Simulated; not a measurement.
The calculation used DFT PBE, scalar-relativistic, plane waves, PAW. Settings: cutoff 420 eV, Γ-centred meshes spaced at most about 0.3 Å⁻¹, and about 0.25 Å⁻¹ or finer for metals (2π included), Gaussian smearing. No spin polarisation.

Each guess is relaxed in cell and atoms at zero pressure, on a coarse mesh first where it starts far from rest and then on a converged one. The steps can't lower the symmetry of the start, but it can rise. Energies are static (0 K, no zero-point motion).

Two unrelaxed guesses for GeCl3:

A.

```yaml
crystal:
  lattice:
    - [4.76655, 0.00000, 0.00000]
    - [0.00000, 4.76655, 0.00000]
    - [0.00000, 0.00000, 4.76655]
  atoms:
    - { symbol: Ge, position: [0.00000, 0.00000, 0.00000] }
    - { symbol: Cl, position: [0.00000, 0.50000, 0.50000] }
    - { symbol: Cl, position: [0.50000, 0.00000, 0.50000] }
    - { symbol: Cl, position: [0.50000, 0.50000, 0.00000] }
```

B.

```yaml
crystal:
  lattice:
    - [3.01672, 0.00000, 0.00000]
    - [0.00000, 3.01672, 0.00000]
    - [0.00000, 0.00000, 11.63587]
  atoms:
    - { symbol: Ge, position: [0.00000, 0.00000, 0.00000] }
    - { symbol: Cl, position: [0.00000, 0.00000, 0.23122] }
    - { symbol: Cl, position: [0.00000, 0.00000, 0.50000] }
    - { symbol: Cl, position: [0.00000, 0.00000, 0.76878] }
```

Question: Where do they end, and which end is lower?

Answer: A ends lower, by 92 meV/atom. A: Pm-3m at 27.1 Å³/atom → Pm-3m at 21.5 Å³/atom; B: P4/mmm at 26.5 Å³/atom → P4/mmm at 26.6 Å³/atom. Counting Cl atoms around Ge (those within 1.25 times the shortest such distance or 1.15 times the sum of covalent radii; the shortest distance is added where it is long for a bond), the end of A has Ge 12 from 3.1 Å and the end of B has Ge 2. End of A. Conventional cell: a = 4.414 Å. Ge is surrounded by 12 Cl at 3.12 Å (long contacts); Cl has 4 Ge at 3.12 Å and 8 Cl at 3.12 Å (long contacts). End of B. Conventional cell: a = 2.821 Å, c = 13.354 Å. Ge is surrounded by 2 Cl at 2.51 Å and 4 Ge at 2.82 Å; around Cl on a site of symmetry 4mm lie 1 Ge at 2.51 Å and 4 Cl at 2.82 Å; Cl on a site of symmetry 4/mmm is surrounded by 4 Cl at 2.82 Å.

Ends held by symmetry can be saddle points. Neither end is the lowest form computed: that has space group P6_3/mcm (No. 193) and lies 0.73 eV/atom below the better end. Even the lowest of the cells shown lies +0.03 eV/atom against the elements. No dispersion correction is applied, so the spacing and binding between layers, chains or molecules are poorly described (P4/mmm), and this can change margins and order among such cells. In Pm-3m, P4/mmm an odd number of electrons in the primitive cell allows no gap without spin; a larger cell or a magnetic state could open one. A magnetic state wasn't ruled out in cells without spin, among them Pm-3m, P4/mmm. Some types were kept out of the candidates beforehand, so the set may lack a known form.
